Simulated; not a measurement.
Theory: DFT PBE, scalar-relativistic, plane waves, PAW. Settings: cutoff 420 eV, Γ-centred meshes spaced at most about 0.3 Å⁻¹, and about 0.25 Å⁻¹ or finer for metals (2π included), Gaussian smearing. No spin polarisation.

Each guess is relaxed in cell and atoms at zero pressure, on a coarse mesh first where it starts far from rest and then on a converged one. The steps can't lower the symmetry of the start, but it can rise. Energies are static (0 K, no zero-point motion).

Two unrelaxed guesses for Na₄Hg:

A.

```cif
data_structure
_symmetry_space_group_name_H-M 'Pm-3m'
_symmetry_Int_Tables_number 221
_cell_length_a 5.0756
_cell_length_b 5.0756
_cell_length_c 5.0756
_cell_angle_alpha 90.000
_cell_angle_beta 90.000
_cell_angle_gamma 90.000
_cell_volume 130.75
loop_
_atom_site_label
_atom_site_type_symbol
_atom_site_symmetry_multiplicity
_atom_site_Wyckoff_symbol
_atom_site_fract_x
_atom_site_fract_y
_atom_site_fract_z
_atom_site_occupancy
Na1 Na 1 a 0.00000 0.00000 0.00000 1
Na2 Na 3 c 0.00000 0.50000 0.50000 1
Hg1 Hg 1 b 0.50000 0.50000 0.50000 1
```

B.

```cif
data_structure
_symmetry_space_group_name_H-M 'Im-3m'
_symmetry_Int_Tables_number 229
_cell_length_a 6.0335
_cell_length_b 6.0335
_cell_length_c 6.0335
_cell_angle_alpha 90.000
_cell_angle_beta 90.000
_cell_angle_gamma 90.000
_cell_volume 219.64
loop_
_atom_site_label
_atom_site_type_symbol
_atom_site_symmetry_multiplicity
_atom_site_Wyckoff_symbol
_atom_site_fract_x
_atom_site_fract_y
_atom_site_fract_z
_atom_site_occupancy
Na1 Na 8 c 0.25000 0.25000 0.75000 1
Hg1 Hg 2 a 0.00000 0.00000 0.00000 1
```

**Question.** Do they relax into the same structure? If not, which is lower?

**Answer.** No. B ends lower, by 31 meV/atom. A: Pm-3m at 26.2 Å³/atom → Pm-3m at 40.5 Å³/atom; B: Im-3m at 22.0 Å³/atom → Im-3m at 37.7 Å³/atom. Counting all near atoms (those within 1.25 times the shortest distance at each site; a plus sign parts nearer from farther groups; a slash parts the counts of unlike sites), the end of A has Na 2/12+8, Hg 6 and the end of B has Na 2+6, Hg 8. End of A. Conventional cell: a = 5.874 Å. Around Na on a site of symmetry m-3m lie 12 Na at 4.15 Å; Na on a site of symmetry 4/mmm has 2 Hg at 2.94 Å and 12 Na at 4.15 Å; around Hg lie 6 Na at 2.94 Å. End of B. Conventional cell: a = 7.222 Å. Na is surrounded by 2 Hg at 3.13 Å and 6 Na at 3.61 Å; Hg is surrounded by 8 Na at 3.13 Å.

Ends held by symmetry can be saddle points. These runs have no spin–orbit coupling, which can matter for Hg.
